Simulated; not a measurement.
## Ga started in the widest void in zincblende GaN, 65 atoms, charge +1

All numbers come from an electronic-structure code (PAW, plane waves, no spin–orbit coupling) at the single k point (¼, ¼, ¼) without its symmetry partners. The atoms were relaxed with PBEsol in a fixed cell; other functionals are single points on those atoms unless said otherwise. The valence top and gap of the host come from its small cell on a dense mesh, with the band extrema sought between the mesh points, lined up by the mean potential, PBEsol gap 1.70 eV, HSE06 gap 3.00 eV. The charge correction uses an assumed dielectric constant of 9.7.

Cell: a = 8.996 Å, b = 8.996 Å, c = 8.996 Å, α = 90.00°, β = 90.00°, γ = 90.00°.

Nearest atoms after relaxation, from the placed atom (for vacancies from the middle of the vacant sites): N at 2.01 Å, N at 2.06 Å, N at 2.09 Å, N at 2.09 Å, Ga at 2.21 Å, Ga at 2.51 Å, Ga at 2.53 Å, Ga at 2.54 Å.

Chemical potentials μ are those of reference phases of the elements at zero temperature by the same functional (the usual solids, diamond for C, grey Sn, and the molecules H2, N2, O2, F2, Cl2, Br2 and S8).

```
functional  E(defect) − E(host) − Σ nμ + q·E_VBM (eV)  monopole (eV)  alignment (eV)  formation energy at E_F = VBM (eV)  moment (μB)             wall time, shared host
    PBEsol                                       5.58           0.23            0.15                                5.96  0 (no spin)  20 s on NVIDIA GB300 (relaxation)
     HSE06                                       5.53           0.23            0.15                                5.91  0 (no spin)               24 s on NVIDIA GB300
```

How does the monopole term follow by hand for this cubic cell?

q²·α·e²/(4πε₀)/(2εL) with the Madelung constant α = 2.837 and e²/4πε₀ = 14.40 eV·Å: 1 × 2.837 × 14.40 / (2 × 9.7 × 8.996) = 0.23 eV.

HSE06 one-electron levels near the gap (the ten most localised at most), from the host's valence top, not corrected for the charge's images:

```tsv
level (eV)	spin	filling	atoms sharing it	element of the atom with most weight
-0.29	both	2.00	29.0	spread
-0.06	both	2.00	40.6	spread
0.06	both	2.00	26.2	spread
2.69	both	2.00	7.4	N
```

The charge may sit partly in a band of the host, at the cell's one k point and not at the band edge; then the formation energy is too high and the charge correction doesn't apply as it stands.

All elements are taken at their own reference at once; growth conditions shift these energies, within the limits that competing phases set.

One k point and a cell of this size can leave errors of several tenths of an eV in such numbers.
